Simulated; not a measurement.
LaS: pressure and energy above given cell against volume ratio

All results are calculated. Plane-wave density functional theory, PAW datasets, Gaussian smearing 0.05 eV: equation of state, the given zero-pressure cell scaled in volume with shape and atoms relaxed.

The cell before it is scaled or strained (space group Fm-3m, No. 225):
```
CELL_PARAMETERS angstrom
0.00000 2.90320 2.90320
2.90320 0.00000 2.90320
2.90320 2.90320 0.00000
ATOMIC_POSITIONS crystal
La 0.50000 0.50000 0.50000
S 0.00000 0.00000 0.00000
```

Settings of every row: functional PBEsol; exact exchange fraction 0; fraction rule fixed; exchange screening 0 Å⁻¹; dispersion none; spin treatment none; moment partition spheres; spin axis none; wave cutoff 420 eV; k mesh 8x8x8.

Atom hubbard u: 0 on all atoms.

Limits: no spin-orbit coupling, which matters for these elements.

| row | volume ratio | V (Å³/atom) | pressure (GPa) | energy above given cell (meV per atom) |
| --- | --- | --- | --- | --- |
| 1 | 0.96 | 23.491 | 4.01 | 11.77 |
| 2 | 0.98 | 23.98 | ? | ? |
| 3 | 1 | 24.469 | 0 | 0 |
| 4 | 1.02 | 24.959 | -1.7 | 2.65 |
| 5 | 1.04 | 25.448 | -3.21 | 10.2 |

Question: what pressure and energy above given cell should row 2 give?

Worked fit of pressure. Take u = (V_r/V)^(2/3) − 1 with V_r = 24.714 Å³ an atom, which is twice the finite (Eulerian) strain; such expansions in the strain, on which the Birch-Murnaghan equation of state is built, carry the rest volume and the bulk modulus. The shown rows have u = 0.03441, 0.00666, -0.00655, -0.01932. Least squares give pressure = −0.874 + 128.49 × u + 390.8 × u² GPa; a straight line predicts inner rows, each left out in turn, worse (root mean square 0.17 against 0.0025 GPa). All shown rows lie on it to the printed digit. The pressure vanishes at u = 0.0067, or V = 24.47 Å³ an atom, and there the bulk modulus with shape and atoms relaxed is B = −V dP/dV = (2/3)(1 + u) dP/du = 89.7 GPa. The withheld row has u = 0.0203, so the fit gives −0.874 + 128.49 × (0.0203) + 390.8 × (0.0203)² = 1.90 GPa.

The calculation gave 1.89 GPa. The fit lies 0.01 GPa (0.14 % of the column's range) above it, one unit of the last digit.

Worked fit of energy above given cell. Take u = (V_r/V)^(2/3) − 1 with V_r = 24.714 Å³ an atom, which is twice the finite (Eulerian) strain; such expansions in the strain, on which the Birch-Murnaghan equation of state is built, carry the rest volume and the bulk modulus. The shown rows have u = 0.03441, 0.00666, -0.00655, -0.01932. Least squares give energy above given cell = 0.671 − 200.12 × u + 15187.8 × u² meV per atom; a straight line predicts inner rows, each left out in turn, worse (root mean square 6.7 against 0.034 meV per atom). The rows lie off it by 0.00, -0.01, 0.02, -0.01. Its lowest point lies at u = 0.0066, or V = 24.47 Å³ an atom, and the curvature there gives the bulk modulus with shape and atoms relaxed, B = (4/9)(1 + u)² E″(u)/V = 89.6 GPa. The withheld row has u = 0.0203, so the fit gives 0.671 − 200.12 × (0.0203) + 15187.8 × (0.0203)² = 2.87 meV per atom.

The calculation gave 2.83 meV per atom. The fit lies 0.04 meV per atom (1.4 % of the value, 0.34 % of the column's range) above it; its largest miss of a shown row is 0.02 meV per atom.

Cost: 5 of the runs behind this (PBEsol single point; inputs of 2 atoms) took 0.46 to 0.47 s of wall time each (median 0.46 s), on 4 threads of Arm Neoverse V2. Launch command: `dft run input.yaml --threads 4 --pin off --max-ram 6144MiB --backend cpu --events-out ev --progress --plain --runs-dir out`. The hosts were shared, and the program was a development build.
